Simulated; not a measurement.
# Cs2PdI6: a short molecular-dynamics run

A trajectory of Cs2PdI6, a distorted structure with 9 atoms that was not relaxed first: 30 steps of 1.5 fs under a Langevin thermostat at 900 K.

Method: DFT PBE, plane waves, PAW, scalar-relativistic, no spin polarisation.

## Step 1: The structure to begin with

The cell holds 9 atoms (Cs2I6Pd): a = 8.112 Å, b = 7.978 Å, c = 7.962 Å, α = 107.58°, β = 110.84°, γ = 108.66°.

Structure file:

```cif
data_structure
_symmetry_space_group_name_H-M 'P 1'
_symmetry_Int_Tables_number 1
_cell_length_a 8.1117
_cell_length_b 7.9778
_cell_length_c 7.9620
_cell_angle_alpha 107.582
_cell_angle_beta 110.836
_cell_angle_gamma 108.663
_cell_volume 402.78
loop_
_atom_site_label
_atom_site_type_symbol
_atom_site_fract_x
_atom_site_fract_y
_atom_site_fract_z
_atom_site_occupancy
Pd1 Pd 0.99833 0.99631 0.00122 1
Cs1 Cs 0.75072 0.25538 0.49610 1
Cs2 Cs 0.25282 0.75875 0.50671 1
I1 I 0.79114 0.79063 0.58524 1
I2 I 0.78879 0.20235 0.00199 1
I3 I 0.19808 0.19743 0.41035 1
I4 I 0.20937 0.79424 0.00519 1
I5 I 0.64479 0.64591 0.00049 1
I6 I 0.34980 0.34688 0.00065 1
```

## Step 2: Dynamics

input.yaml reads:

```yaml
crystal:
  lattice:
    - [-4.673213, 4.627609, 4.748258]
    - [4.714896, -4.467026, 4.632613]
    - [4.701209, 4.495022, -4.592072]
  atoms:
    - { symbol: Pd, position: [0.998331, 0.996314, 0.001221] }
    - { symbol: Cs, position: [0.750716, 0.255383, 0.496102] }
    - { symbol: Cs, position: [0.252823, 0.758749, 0.506707] }
    - { symbol: I, position: [0.791137, 0.79063, 0.585239] }
    - { symbol: I, position: [0.788786, 0.202354, 0.001991] }
    - { symbol: I, position: [0.198082, 0.197426, 0.410347] }
    - { symbol: I, position: [0.209369, 0.794235, 0.005188] }
    - { symbol: I, position: [0.644789, 0.645913, 0.000495] }
    - { symbol: I, position: [0.349798, 0.346883, 0.000652] }
kpoints:
  mp_grid: { grid: [2, 2, 2] }
magnetization:
  spin_polarized: false
scf:
  occupations: { method: cold, width: 0.15 }
hamiltonian:
  pseudopotentials: { kind: paw }
  xc: pbe
basis:
  ecutwfc: 420
md:
  timestep: 1.5
  n_steps: 30
  ensemble: nvt_langevin
  temperature: 900.0
  initial_velocities: maxwell_boltzmann
  seed: 836497
```

On the command line:

```
> dft run input.yaml --threads 2 --pin off --max-ram 2560MiB --backend cpu --events-out ev --progress --plain --runs-dir out
```

What it wrote:

```text
Warning: md: disabling space-group detection — thermal motion breaks the input geometry's symmetry, so no spatial operation reduces the k-mesh or symmetrises the density; time reversal is kept, so that k and −k are solved as one point where they differ and the mesh holds both, and exact exchange and, on two spinor components, a DFT+U term hold to it where the run has them: on two components no moment then forms, and a state that bears one, which a typed moment (crystal.atoms[].spin; refused beside efield: under a hybrid functional) reaches, can lie lower, under hf by electronvolts; crystal.symmetry.detect: false (a key that needs symmetry detection or time reversal refuses this as the deck is read) with time_reversal: false beside it drops time reversal too
Warning: RAYON_NUM_THREADS=2 ignored (pool sized by the plan → 2); use --threads N
Engine: dft, aarch64-unknown-linux-gnu
Pseudopotentials: kind: paw
Pseudopotential: Pd, paw, valence charge 18, recommended cutoff 420 eV (normal), Pd.paw
Pseudopotential: Cs, paw, valence charge 9, recommended cutoff 420 eV (normal), Cs.paw
Pseudopotential: I, paw, valence charge 17, recommended cutoff 420 eV (normal), I.paw
Functional definition: PBE
  parameter kappa = 0.804
  parameter beta = 0.06672455060314922
  exchange = pbe_x(kappa = kappa, mu = beta*pi^2/3)
  correlation = pbe_c(beta = beta)
Crystal: 9 atoms, lattice volume = 402.777 Å³
Basis set: ecut = 420 eV, 7891 PW (Γ), exchange–correlation on 120×108×108 points (8 copies of the dense FFT grid, shifted against one another)
Bands: 83, of which v1, the nominal top of the filled ones, is band 69 counted from 1 (68 counted from 0)
Symmetry: 1 space group operations
k-points: 8
Non-local potential: Pd, projectors of the file, l = 0: 2, l = 1: 2, l = 2: 2, l = 3: 1
Non-local potential: Cs, projectors of the file, l = 0: 3, l = 1: 2, l = 2: 2, l = 3: 2
Non-local potential: I, projectors of the file, l = 0: 2, l = 1: 2, l = 2: 2, l = 3: 2
PAW form: soft (Blöchl's): semilocal exchange-correlation on the pseudo side does not see the compensation charge
PAW one-centre angular grid: Pd, 590 points (default); XC on 64 Gauss nodes
PAW one-centre angular grid: Cs, 194 points (default); XC on 64 Gauss nodes
PAW one-centre angular grid: I, 590 points (default); XC on 64 Gauss nodes
Initial density: superposition of atomic densities (neutral atoms: chi_scale 0, normalization atom), corrected by the library's trained network
Initial wavefunctions: pseudopotential atomic-orbital guess
Functional: x = pbe(κ = 0.804, μ = 0.2195149727645171), c = pbe(β = 0.06672455060314922)
SCF iter   1: F=—  HF=-63398.848618 eV  |F-HF|=—  |Δ(HF+E_count)|=         —  Δρ=9.21e-4  dr2=4.45e-3  ethr=1.77e-3  ⟨swp⟩=10.6  Hψ=3111  notcnv=0  defer=4
preconditioner: auto → Resta (q_TF=auto, 2.282 Å⁻¹)  ε∞=3.4  [insulator: Δε(μ)=0.808 eV  Ē_g=9.609 eV  σ=0.150 eV  W_gap=1.00  n_scr=78 (ndim 8)  ℏωp=15.0 eV  f_vac=0.126  D(μ)=0.00/eV (n_scr^D=0)  ε∞_Penn≈3.4]
SCF iter   2: F=—  HF=-63398.852752 eV  |F-HF|=—  |Δ(HF+E_count)|=   4.34e-3  S|Δr|=   1.11e-3  Δρ=3.93e-4  dr2=5.59e-4  ethr=3.23e-6  ⟨swp⟩=3.6  Hψ=1460  notcnv=0  defer=4
SCF iter   3: F=—  HF=-63398.853189 eV  |F-HF|=—  |Δ(HF+E_count)|=   4.69e-4  S|Δr|=   1.71e-4  Δρ=2.37e-4  dr2=2.34e-4  ethr=4.05e-7  ⟨swp⟩=2.0  Hψ=1145  notcnv=0  defer=4
SCF iter   4: F=—  HF=-63398.853393 eV  |F-HF|=—  |Δ(HF+E_count)|=   2.35e-4  S|Δr|=   1.65e-4  Δρ=1.76e-4  dr2=2.12e-4  ethr=1.70e-7  ⟨swp⟩=2.0  Hψ=1146  notcnv=0  defer=4
SCF iter   5: F=—  HF=-63398.853369 eV  |F-HF|=—  |Δ(HF+E_count)|=   1.00e-5  S|Δr|=   7.55e-5  Δρ=3.06e-5  dr2=6.81e-6  ethr=1.54e-7  ⟨swp⟩=2.0  Hψ=751  notcnv=0  defer=4
SCF iter   6: F=—  HF=-63398.853312 eV  |F-HF|=—  |Δ(HF+E_count)|=   5.43e-5  S|Δr|=   1.44e-5  Δρ=9.75e-6  dr2=6.41e-7  ethr=4.94e-9  ⟨swp⟩=2.0  Hψ=866  notcnv=0  defer=4
SCF iter   7: F=—  HF=-63398.853313 eV  |F-HF|=—  |Δ(HF+E_count)|=   3.59e-7  S|Δr|=   4.19e-6  Δρ=3.29e-6  dr2=8.32e-8  ethr=4.65e-10  ⟨swp⟩=2.0  Hψ=947  notcnv=0  defer=4
SCF iter   8: F=-63398.853313 eV  HF=-63398.853313 eV  |F-HF|=7.86e-10  |Δ(HF+E_count)|=   2.40e-8  S|Δr|=   1.45e-6  Δρ=1.08e-6  dr2=6.86e-9  ethr=6.52e-12  ⟨swp⟩=3.9  Hψ=2506  notcnv=0
Mixer restart at iter 8: flushing history
SCF iter   9: F=—  HF=-63398.854430 eV  |F-HF|=—  |Δ(HF+E_count)|=         —  Δρ=1.53e-6  dr2=3.23e-8  ethr=4.97e-12  ⟨swp⟩=2.0  Hψ=1042  notcnv=0  defer=6
SCF iter  10: F=-63398.854430 eV  HF=-63398.854430 eV  |F-HF|=1.46e-9  |Δ(HF+E_count)|=   1.07e-8  S|Δr|=   2.54e-9  Δρ=5.46e-7  dr2=2.11e-9  ethr=4.97e-12  ⟨swp⟩=3.0  Hψ=2677  notcnv=0
SCF 1 converged in 10 iterations: F = -63398.854430 eV  dr2 = 2.11e-9
md step     0: t =     0.00 fs  T =   800.0 K  F+E_penalty+E_count = -63398.85443059 eV  E_kin = 0.930672 eV  (10 SCF iters)
Initial density: handed on by an earlier stage of this run
Initial wavefunctions: those handed on with the density
iter 1 solved again at ethr=7.80e-7 eV; its pass at ethr=3.10e-3 eV (dr2=1.08e-3 eV) is discarded
SCF iter   1: F=—  HF=-63398.858255 eV  |F-HF|=—  |Δ(HF+E_count)|=         —  Δρ=4.27e-4  dr2=9.10e-4  ethr=7.80e-7  ⟨swp⟩=2.4  Hψ=3352  notcnv=0
preconditioner: auto → Resta (q_TF=auto, 2.282 Å⁻¹)  ε∞=3.4  [insulator: Δε(μ)=0.785 eV  Ē_g=9.609 eV  σ=0.150 eV  W_gap=1.00  n_scr=78 (ndim 8)  ℏωp=15.0 eV  f_vac=0.125  D(μ)=0.00/eV (n_scr^D=0)  ε∞_Penn≈3.4]
SCF iter   2: F=—  HF=-63398.858067 eV  |F-HF|=—  |Δ(HF+E_count)|=   1.98e-4  S|Δr|=   5.82e-5  Δρ=2.22e-4  dr2=1.99e-4  ethr=6.59e-7  ⟨swp⟩=2.0  Hψ=870  notcnv=0
SCF iter   3: F=—  HF=-63398.858048 eV  |F-HF|=—  |Δ(HF+E_count)|=   1.72e-5  S|Δr|=   1.03e-5  Δρ=1.78e-4  dr2=1.82e-4  ethr=1.44e-7  ⟨swp⟩=2.0  Hψ=1206  notcnv=0
SCF iter   4: F=—  HF=-63398.858021 eV  |F-HF|=—  |Δ(HF+E_count)|=   3.19e-5  S|Δr|=   2.84e-5  Δρ=3.31e-5  dr2=4.59e-6  ethr=1.32e-7  ⟨swp⟩=2.0  Hψ=808  notcnv=0
SCF iter   5: F=—  HF=-63398.857978 eV  |F-HF|=—  |Δ(HF+E_count)|=   4.42e-5  S|Δr|=   2.38e-6  Δρ=7.51e-6  dr2=3.47e-7  ethr=3.33e-9  ⟨swp⟩=2.1  Hψ=886  notcnv=0
SCF iter   6: F=—  HF=-63398.857978 eV  |F-HF|=—  |Δ(HF+E_count)|=   1.78e-7  S|Δr|=   1.78e-6  Δρ=2.31e-6  dr2=2.47e-8  ethr=2.51e-10  ⟨swp⟩=2.0  Hψ=926  notcnv=0
SCF iter   7: F=-63398.857978 eV  HF=-63398.857978 eV  |F-HF|=2.28e-9  |Δ(HF+E_count)|=   3.48e-8  S|Δr|=   3.81e-7  Δρ=8.00e-7  dr2=3.24e-9  ethr=6.52e-12  ⟨swp⟩=4.9  Hψ=2168  notcnv=0
Mixer restart at iter 7: flushing history
SCF iter   8: F=—  HF=-63398.859212 eV  |F-HF|=—  |Δ(HF+E_count)|=         —  Δρ=1.68e-6  dr2=4.12e-8  ethr=2.35e-12  ⟨swp⟩=2.0  Hψ=1197  notcnv=0
SCF iter   9: F=-63398.859212 eV  HF=-63398.859212 eV  |F-HF|=1.79e-9  |Δ(HF+E_count)|=   1.41e-8  S|Δr|=   2.66e-9  Δρ=5.77e-7  dr2=2.65e-9  ethr=2.35e-12  ⟨swp⟩=2.4  Hψ=2676  notcnv=0
SCF 2 converged in 9 iterations: F = -63398.859212 eV  dr2 = 2.65e-9
md step     1: t =     1.50 fs  T =   881.1 K  F+E_penalty+E_count = -63398.85921254 eV  E_kin = 1.025058 eV  (9 SCF iters)
iter 1 solved again at ethr=9.46e-7 eV; its pass at ethr=3.10e-3 eV (dr2=1.31e-3 eV) is discarded
```

## Step 3: The output, continued

The log, continued:

```text
SCF iter   1: F=—  HF=-63398.862072 eV  |F-HF|=—  |Δ(HF+E_count)|=         —  Δρ=4.13e-4  dr2=9.84e-4  ethr=9.46e-7  ⟨swp⟩=2.4  Hψ=3322  notcnv=0
preconditioner: auto → Resta (q_TF=auto, 2.282 Å⁻¹)  ε∞=3.4  [insulator: Δε(μ)=0.778 eV  Ē_g=9.611 eV  σ=0.150 eV  W_gap=1.00  n_scr=78 (ndim 8)  ℏωp=15.0 eV  f_vac=0.125  D(μ)=0.00/eV (n_scr^D=0)  ε∞_Penn≈3.4]
SCF iter   2: F=—  HF=-63398.861866 eV  |F-HF|=—  |Δ(HF+E_count)|=   2.19e-4  S|Δr|=   6.94e-5  Δρ=2.14e-4  dr2=2.10e-4  ethr=7.13e-7  ⟨swp⟩=2.0  Hψ=871  notcnv=0
SCF iter   3: F=—  HF=-63398.861848 eV  |F-HF|=—  |Δ(HF+E_count)|=   1.66e-5  S|Δr|=   1.10e-5  Δρ=1.91e-4  dr2=2.13e-4  ethr=1.52e-7  ⟨swp⟩=2.0  Hψ=1206  notcnv=0
SCF iter   4: F=—  HF=-63398.861825 eV  |F-HF|=—  |Δ(HF+E_count)|=   2.94e-5  S|Δr|=   3.37e-5  Δρ=3.38e-5  dr2=5.02e-6  ethr=1.52e-7  ⟨swp⟩=2.0  Hψ=1194  notcnv=0
SCF iter   5: F=—  HF=-63398.861761 eV  |F-HF|=—  |Δ(HF+E_count)|=   6.40e-5  S|Δr|=   2.44e-6  Δρ=8.09e-6  dr2=3.85e-7  ethr=3.64e-9  ⟨swp⟩=2.6  Hψ=1092  notcnv=0
SCF iter   6: F=—  HF=-63398.861762 eV  |F-HF|=—  |Δ(HF+E_count)|=   1.95e-7  S|Δr|=   2.43e-6  Δρ=2.29e-6  dr2=2.47e-8  ethr=2.79e-10  ⟨swp⟩=2.0  Hψ=912  notcnv=0
SCF iter   7: F=-63398.861762 eV  HF=-63398.861762 eV  |F-HF|=2.62e-9  |Δ(HF+E_count)|=   3.51e-8  S|Δr|=   7.47e-7  Δρ=8.35e-7  dr2=3.30e-9  ethr=6.52e-12  ⟨swp⟩=5.0  Hψ=2277  notcnv=0
Mixer restart at iter 7: flushing history
SCF iter   8: F=—  HF=-63398.863148 eV  |F-HF|=—  |Δ(HF+E_count)|=         —  Δρ=1.88e-6  dr2=5.18e-8  ethr=2.39e-12  ⟨swp⟩=2.0  Hψ=1185  notcnv=0
SCF iter   9: F=-63398.863148 eV  HF=-63398.863148 eV  |F-HF|=2.21e-9  |Δ(HF+E_count)|=   1.79e-8  S|Δr|=   2.87e-9  Δρ=6.42e-7  dr2=3.32e-9  ethr=2.39e-12  ⟨swp⟩=2.4  Hψ=2697  notcnv=0
SCF 3 converged in 9 iterations: F = -63398.863148 eV  dr2 = 3.32e-9
md step     2: t =     3.00 fs  T =   881.4 K  F+E_penalty+E_count = -63398.86314783 eV  E_kin = 1.025411 eV  (9 SCF iters)
[... from here on, the SCF cycles and remarks between the steps are left out ...]
md step     3: t =     4.50 fs  T =   856.7 K  F+E_penalty+E_count = -63398.86634289 eV  E_kin = 0.996622 eV  (9 SCF iters)
md step     4: t =     6.00 fs  T =   913.0 K  F+E_penalty+E_count = -63398.86839553 eV  E_kin = 1.062152 eV  (9 SCF iters)
md step     5: t =     7.50 fs  T =   854.3 K  F+E_penalty+E_count = -63398.86931299 eV  E_kin = 0.993809 eV  (8 SCF iters)
md step     6: t =     9.00 fs  T =   941.1 K  F+E_penalty+E_count = -63398.86958778 eV  E_kin = 1.094814 eV  (8 SCF iters)
md step     7: t =    10.50 fs  T =   928.3 K  F+E_penalty+E_count = -63398.86925675 eV  E_kin = 1.079880 eV  (8 SCF iters)
md step     8: t =    12.00 fs  T =   872.5 K  F+E_penalty+E_count = -63398.86844334 eV  E_kin = 1.014993 eV  (9 SCF iters)
md step     9: t =    13.50 fs  T =   823.5 K  F+E_penalty+E_count = -63398.86715044 eV  E_kin = 0.957976 eV  (10 SCF iters)
md step    10: t =    15.00 fs  T =   765.0 K  F+E_penalty+E_count = -63398.86531132 eV  E_kin = 0.889973 eV  (10 SCF iters)
md step    11: t =    16.50 fs  T =   717.6 K  F+E_penalty+E_count = -63398.86316474 eV  E_kin = 0.834856 eV  (8 SCF iters)
md step    12: t =    18.00 fs  T =   602.9 K  F+E_penalty+E_count = -63398.86077636 eV  E_kin = 0.701419 eV  (9 SCF iters)
md step    13: t =    19.50 fs  T =   542.1 K  F+E_penalty+E_count = -63398.85832782 eV  E_kin = 0.630694 eV  (8 SCF iters)
md step    14: t =    21.00 fs  T =   632.2 K  F+E_penalty+E_count = -63398.85569773 eV  E_kin = 0.735514 eV  (8 SCF iters)
md step    15: t =    22.50 fs  T =   686.2 K  F+E_penalty+E_count = -63398.85284391 eV  E_kin = 0.798305 eV  (10 SCF iters)
md step    16: t =    24.00 fs  T =   790.2 K  F+E_penalty+E_count = -63398.85019006 eV  E_kin = 0.919233 eV  (11 SCF iters)
md step    17: t =    25.50 fs  T =   814.9 K  F+E_penalty+E_count = -63398.84723979 eV  E_kin = 0.947968 eV  (11 SCF iters)
md step    18: t =    27.00 fs  T =   760.5 K  F+E_penalty+E_count = -63398.84361355 eV  E_kin = 0.884688 eV  (11 SCF iters)
md step    19: t =    28.50 fs  T =   750.1 K  F+E_penalty+E_count = -63398.83970368 eV  E_kin = 0.872615 eV  (12 SCF iters)
md step    20: t =    30.00 fs  T =   843.5 K  F+E_penalty+E_count = -63398.83521791 eV  E_kin = 0.981267 eV  (13 SCF iters)
md step    21: t =    31.50 fs  T =   777.0 K  F+E_penalty+E_count = -63398.82982872 eV  E_kin = 0.903953 eV  (12 SCF iters)
md step    22: t =    33.00 fs  T =   793.7 K  F+E_penalty+E_count = -63398.82395665 eV  E_kin = 0.923385 eV  (12 SCF iters)
md step    23: t =    34.50 fs  T =   767.1 K  F+E_penalty+E_count = -63398.81752676 eV  E_kin = 0.892395 eV  (11 SCF iters)
md step    24: t =    36.00 fs  T =   792.9 K  F+E_penalty+E_count = -63398.81080618 eV  E_kin = 0.922397 eV  (12 SCF iters)
md step    25: t =    37.50 fs  T =   785.9 K  F+E_penalty+E_count = -63398.80410243 eV  E_kin = 0.914272 eV  (12 SCF iters)
md step    26: t =    39.00 fs  T =   799.1 K  F+E_penalty+E_count = -63398.79747918 eV  E_kin = 0.929676 eV  (13 SCF iters)
md step    27: t =    40.50 fs  T =   808.8 K  F+E_penalty+E_count = -63398.79099158 eV  E_kin = 0.940904 eV  (11 SCF iters)
md step    28: t =    42.00 fs  T =   822.2 K  F+E_penalty+E_count = -63398.78449191 eV  E_kin = 0.956478 eV  (11 SCF iters)
md step    29: t =    43.50 fs  T =   704.1 K  F+E_penalty+E_count = -63398.77807226 eV  E_kin = 0.819148 eV  (12 SCF iters)
iter 1 solved again at ethr=6.65e-7 eV; its pass at ethr=3.10e-3 eV (dr2=9.18e-4 eV) is discarded
SCF iter   1: F=—  HF=-63398.723556 eV  |F-HF|=—  |Δ(HF+E_count)|=         —  Δρ=3.52e-4  dr2=7.93e-4  ethr=6.65e-7  ⟨swp⟩=2.0  Hψ=3555  notcnv=0
preconditioner: auto → Resta (q_TF=auto, 2.282 Å⁻¹)  ε∞=3.4  [insulator: Δε(μ)=0.535 eV  Ē_g=9.621 eV  σ=0.150 eV  W_gap=0.99  n_scr=78 (ndim 8)  ℏωp=15.0 eV  f_vac=0.127  D(μ)=-0.00/eV (n_scr^D=0)  ε∞_Penn≈3.4]
SCF iter   2: F=—  HF=-63398.724461 eV  |F-HF|=—  |Δ(HF+E_count)|=   1.64e-4  S|Δr|=   5.87e-3  Δρ=1.66e-4  dr2=1.25e-4  ethr=5.74e-7  ⟨swp⟩=2.0  Hψ=865  notcnv=0
SCF iter   3: F=—  HF=-63398.725006 eV  |F-HF|=—  |Δ(HF+E_count)|=   1.03e-5  S|Δr|=   3.07e-3  Δρ=9.01e-5  dr2=4.68e-5  ethr=9.03e-8  ⟨swp⟩=2.0  Hψ=880  notcnv=0
SCF iter   4: F=—  HF=-63398.725129 eV  |F-HF|=—  |Δ(HF+E_count)|=   1.21e-5  S|Δr|=   7.42e-4  Δρ=4.05e-5  dr2=9.60e-6  ethr=3.39e-8  ⟨swp⟩=2.0  Hψ=1195  notcnv=0
SCF iter   5: F=—  HF=-63398.725118 eV  |F-HF|=—  |Δ(HF+E_count)|=   4.87e-5  S|Δr|=   2.22e-4  Δρ=1.11e-5  dr2=9.68e-7  ethr=6.96e-9  ⟨swp⟩=2.0  Hψ=794  notcnv=0
SCF iter   6: F=—  HF=-63398.725145 eV  |F-HF|=—  |Δ(HF+E_count)|=   1.85e-6  S|Δr|=   1.45e-4  Δρ=2.75e-6  dr2=6.24e-8  ethr=7.02e-10  ⟨swp⟩=2.0  Hψ=861  notcnv=0
SCF iter   7: F=-63398.725145 eV  HF=-63398.725145 eV  |F-HF|=3.90e-9  |Δ(HF+E_count)|=   3.76e-7  S|Δr|=   9.29e-7  Δρ=8.99e-7  dr2=5.02e-9  ethr=6.52e-12  ⟨swp⟩=3.2  Hψ=2573  notcnv=0
Mixer restart at iter 7: flushing history
SCF iter   8: F=—  HF=-63398.772168 eV  |F-HF|=—  |Δ(HF+E_count)|=         —  Δρ=6.26e-5  dr2=5.68e-5  ethr=3.64e-12  ⟨swp⟩=2.0  Hψ=1064  notcnv=0
SCF iter   9: F=—  HF=-63398.772148 eV  |F-HF|=—  |Δ(HF+E_count)|=   1.93e-5  S|Δr|=   1.52e-7  Δρ=2.07e-5  dr2=3.67e-6  ethr=3.64e-12  ⟨swp⟩=5.1  Hψ=2230  notcnv=0
SCF iter  10: F=—  HF=-63398.772147 eV  |F-HF|=—  |Δ(HF+E_count)|=   1.26e-6  S|Δr|=   8.48e-9  Δρ=7.51e-6  dr2=7.99e-7  ethr=3.64e-12  ⟨swp⟩=4.0  Hψ=2020  notcnv=0
SCF iter  11: F=—  HF=-63398.772147 eV  |F-HF|=—  |Δ(HF+E_count)|=   1.95e-7  S|Δr|=   1.22e-8  Δρ=5.43e-6  dr2=2.36e-7  ethr=3.64e-12  ⟨swp⟩=4.0  Hψ=1844  notcnv=0
SCF iter  12: F=—  HF=-63398.772147 eV  |F-HF|=—  |Δ(HF+E_count)|=   3.76e-8  S|Δr|=   1.17e-9  Δρ=8.63e-6  dr2=4.57e-7  ethr=3.64e-12  ⟨swp⟩=4.0  Hψ=1811  notcnv=0
SCF iter  13: F=—  HF=-63398.772147 eV  |F-HF|=—  |Δ(HF+E_count)|=   6.19e-8  S|Δr|=  9.08e-11  Δρ=2.03e-6  dr2=2.78e-8  ethr=3.64e-12  ⟨swp⟩=3.0  Hψ=1366  notcnv=0
SCF iter  14: F=-63398.772147 eV  HF=-63398.772147 eV  |F-HF|=9.75e-10  |Δ(HF+E_count)|=   1.84e-9  S|Δr|=  5.81e-12  Δρ=5.78e-7  dr2=2.02e-9  ethr=3.64e-12  ⟨swp⟩=3.0  Hψ=2612  notcnv=0
SCF 31 converged in 14 iterations: F = -63398.772147 eV  dr2 = 2.02e-9
md step    30: t =    45.00 fs  T =   721.9 K  F+E_penalty+E_count = -63398.77214713 eV  E_kin = 0.839848 eV  (14 SCF iters)
SCF converged after 14 iterations
Stability not checked: this state was not tested for a lower state beside it, because cold or Methfessel-Paxton smearing, or corrected tetrahedra, fill the levels in a way that the test cannot read (fill_not_monotonic; see scf.lower_state_search)
Free energy (F): -63398.772147 eV
F+E_penalty+E_count: -63398.772147 eV  (lagrangian_ev)
Harris-Foulkes:  -63398.772147 eV  (|F-HF|=9.75e-10)
Internal energy: -63398.772147 eV  (E = F + TS)
E sigma→0 (E₀):  -63398.772147 eV
Fermi energy:    4.716103 eV
Smearing:        width narrowed from 0.1500 eV (input) to 0.0693 eV after iteration 7, whose occupations did not sum to the number of electrons (Fermi level in a gap)
Step filling:    the computed levels leave a gap of 0.5361 eV = 7.7 smearing widths at the electron count; against every level under it full and every level over it empty, smearing changes F+E_penalty+E_count by +1.25e-8 meV and its σ→0 estimate by -1.04e-6 meV
--- Per-component energies (eV) ---
  E_band       = -2875.293660
  E_kinetic    = 1928.170962
  E_local      = -18802.708587  (includes V_loc(G=0)·N_el)
  E_nonlocal   = -268.313370
  E_hartree    = 9183.744654
  E_xc         = -1283.710790
  E_vxc        = -1233.169538  (∫ρ·V_xc dr)
  E_paw        = -42779.325000  (= ΣΔE_a)
  E_vpaw       = -2866.759487  (= ΣTr[D̂ρ^β])
  E_aug_tail   = 0.000153  (compensation charges beyond the density's cutoff)
  E_ewald      = -11376.630168
  E_smearing   = 0.000000  (= −TS)
  E_closure    = -0.000000  (closes the sum)
  E_count      = -0.000000  (occupations off the electron count; not in F)
  Σ components = -63398.772147   (vs F -63398.772147, Δ=0.00e0)
--- Forces (eV/Å), atoms counted from 1 ---
  atom   1  Pd     0.10523385     0.43446415    -0.07581356
  atom   2  Cs     0.06037625     0.14394099    -0.26553260
  atom   3  Cs    -0.06905979     0.02974200     0.09377257
  atom   4  I      0.30897870    -0.00318578     0.06612750
  atom   5  I     -0.31366792    -0.19095543     0.14232572
  atom   6  I      0.23905981    -0.16009915     0.03471356
  atom   7  I     -0.31361692    -0.22297731    -0.04668340
  atom   8  I     -0.00565081    -0.02512465    -0.26765894
  atom   9  I     -0.01165458    -0.00580261     0.31874580
  max |Σ_I F_I| component: 3.34e-6 eV/Å
--- MD trajectory: 30 steps, t = 0.0 → 45.0 fs ---
  final state: T = 721.9 K   F+E_penalty+E_count = -63398.77214713 eV   E_kin = 0.839848 eV
```

It took 9.2 min on 2 threads of Arm Neoverse N1, shared host; peak memory 1.1 GiB.

[end of part 1 of 2]
